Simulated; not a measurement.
All numbers below come from DFT PBE, scalar-relativistic, plane waves, PAW. Settings: cutoff 420 eV, Γ-centred meshes spaced at most about 0.3 Å⁻¹, and about 0.25 Å⁻¹ or finer for metals (2π included), Gaussian smearing. Spin is collinear in cells that carry moments; the others ran without spin or lost their moments.

All energies are static (0 K, no zero-point motion).

**Question.** Order these relaxed structures of Ba₂C by energy, lowest first, with the energy over the lowest of them.
1.
(no moments)
```cif
data_structure
_symmetry_space_group_name_H-M 'P4/mmm'
_symmetry_Int_Tables_number 123
_cell_length_a 4.4598
_cell_length_b 4.4598
_cell_length_c 5.2230
_cell_angle_alpha 90.000
_cell_angle_beta 90.000
_cell_angle_gamma 90.000
_cell_volume 103.88
loop_
_atom_site_label
_atom_site_type_symbol
_atom_site_symmetry_multiplicity
_atom_site_Wyckoff_symbol
_atom_site_fract_x
_atom_site_fract_y
_atom_site_fract_z
_atom_site_occupancy
Ba1 Ba 1 a 0.00000 0.00000 0.00000 1
Ba2 Ba 1 d 0.50000 0.50000 0.50000 1
C1 C 1 b 0.00000 0.00000 0.50000 1
```

2.
(parallel moments up to 0.8 μB)
```cif
data_structure
_symmetry_space_group_name_H-M 'P6/mmm'
_symmetry_Int_Tables_number 191
_cell_length_a 7.6474
_cell_length_b 7.6474
_cell_length_c 3.9555
_cell_angle_alpha 90.000
_cell_angle_beta 90.000
_cell_angle_gamma 120.000
_cell_volume 200.34
loop_
_atom_site_label
_atom_site_type_symbol
_atom_site_symmetry_multiplicity
_atom_site_Wyckoff_symbol
_atom_site_fract_x
_atom_site_fract_y
_atom_site_fract_z
_atom_site_occupancy
Ba1 Ba 3 f 0.50000 0.50000 0.00000 1
Ba2 Ba 1 b 0.00000 0.00000 0.50000 1
C1 C 2 d 0.33333 0.66667 0.50000 1
```

3.
(no moments)
```cif
data_structure
_symmetry_space_group_name_H-M 'Pmc2_1'
_symmetry_Int_Tables_number 26
_cell_length_a 3.7125
_cell_length_b 8.8317
_cell_length_c 7.1567
_cell_angle_alpha 90.000
_cell_angle_beta 90.000
_cell_angle_gamma 90.000
_cell_volume 234.65
loop_
_atom_site_label
_atom_site_type_symbol
_atom_site_symmetry_multiplicity
_atom_site_Wyckoff_symbol
_atom_site_fract_x
_atom_site_fract_y
_atom_site_fract_z
_atom_site_occupancy
Ba1 Ba 2 a 0.00000 0.92382 0.03661 1
Ba2 Ba 2 a 0.00000 0.34023 0.94186 1
C1 C 2 b 0.50000 0.86267 0.35486 1
```

**Answer.** 3 (0 meV/atom), 1 (82 meV/atom), 2 (103 meV/atom). Forms: cell 3 Pmc2_1; cell 1 P4/mmm; cell 2 P6/mmm. Counting C atoms around Ba (those within 1.25 times the shortest such distance or 1.15 times the sum of covalent radii; the shortest distance is added where it is long for a bond; a slash parts the counts of unlike sites): cell 3 has Ba 2/4; cell 1 has Ba 2/4; cell 2 has Ba 4/6 from 4.4 Å. All come from invented guesses. The lowest form computed isn't among them: it has the anti-cadmium iodide type, space group P-3m1 (No. 164), 38.0 Å³/atom and lies 133 meV/atom below the best shown. Even the lowest of the cells shown lies +0.69 eV/atom against the elements.

The k mesh leaves some 4 meV/atom of noise in the energy of each metallic cell. Another magnetic order may lie lower. Cells relaxed within their symmetry can be saddle points. Some structure types and database cells were kept out of the candidates from the start, so a known form may be missing.
